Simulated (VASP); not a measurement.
**GeSe in VASP 6.6.1, single-point calculation**

INCAR

```
LWAVE = .FALSE.
ISMEAR = -5
SIGMA = 0.1
LCHARG = .FALSE.
NBANDS = 17
ENCUT = 500
PREC = Low
EDIFF = 1E-7
NSW = 0
GGA = PE
LREAL = .FALSE.
IBRION = -1
ISIF = 2
LASPH = .TRUE.
NELM = 120
```

KPOINTS

```
KPOINTS created by Atomic Simulation Environment
0
Gamma
8 8 8
0 0 0
```

POSCAR

```
Ge Se
 1.0000000000000000
     0.0000000000000000    2.8671083767000001    2.8671083767000001
     2.8671083767000001    0.0000000000000000    2.8671083767000001
     2.8671083767000001    2.8671083767000001    0.0000000000000000
 Ge  Se
   1   1
Cartesian
  0.0000000000000000  0.0000000000000000  0.0000000000000000
  2.8671083766999996  2.8671083766999996  2.8671083766999996
```

The recommended PBE PAW datasets give the neutral cell 20 valence electrons.

Command

```
mpirun -np 1 vasp_std
```

Task: Predict the outcome of this run.

Result: It converged. Results: gap between bands v and c on the k mesh 0.06 eV; least direct gap on the k mesh 0.06 eV; pressure -1.9 GPa. Band v is the last that the valence electrons fill when counted band by band, and c is the next.

OSZICAR

```
N       E                     dE             d eps       ncg     rms          rms(c)
DAV:   1     0.114488167314E+03    0.11449E+03   -0.98256E+03  1067   0.232E+03
DAV:   2     0.564917918781E+01   -0.10884E+03   -0.10554E+03  1058   0.440E+02
DAV:   3    -0.819892640708E+01   -0.13848E+02   -0.13760E+02  1190   0.992E+01
DAV:   4    -0.855745119611E+01   -0.35852E+00   -0.35833E+00  1178   0.161E+01
DAV:   5    -0.856227251592E+01   -0.48213E-02   -0.48211E-02  1205   0.222E+00    0.279E+00
DAV:   6    -0.844067432729E+01    0.12160E+00   -0.33740E-01  1426   0.356E+00    0.164E+00
DAV:   7    -0.844256704347E+01   -0.18927E-02   -0.51994E-02  1135   0.110E+00    0.848E-01
DAV:   8    -0.844492277674E+01   -0.23557E-02   -0.74038E-03  1296   0.970E-01    0.138E-01
DAV:   9    -0.844469386710E+01    0.22891E-03   -0.12104E-03  1399   0.390E-01    0.437E-02
DAV:  10    -0.844474917227E+01   -0.55305E-04   -0.12706E-04  1207   0.866E-02    0.152E-02
DAV:  11    -0.844475165880E+01   -0.24865E-05   -0.19999E-05  1389   0.631E-02    0.276E-03
DAV:  12    -0.844475182864E+01   -0.16984E-06   -0.15286E-06  1316   0.148E-02    0.124E-03
DAV:  13    -0.844475167899E+01    0.14965E-06   -0.11371E-07   966   0.471E-03    0.414E-04
DAV:  14    -0.844475163981E+01    0.39177E-07   -0.24894E-08   741   0.115E-03
   1 F= -.84447516E+01 E0= -.84447516E+01  d E =0.000000E+00
```

On sound settings PBE gives a gap of 0.06 eV on its mesh and a pressure of -1.9 GPa for the intended cell.

The VASP run behind this (2 atoms in its input) took 7.8 s (wall time) on one MPI rank of Intel Xeon Platinum 8488C. The host was shared with other jobs, which can slow a run.
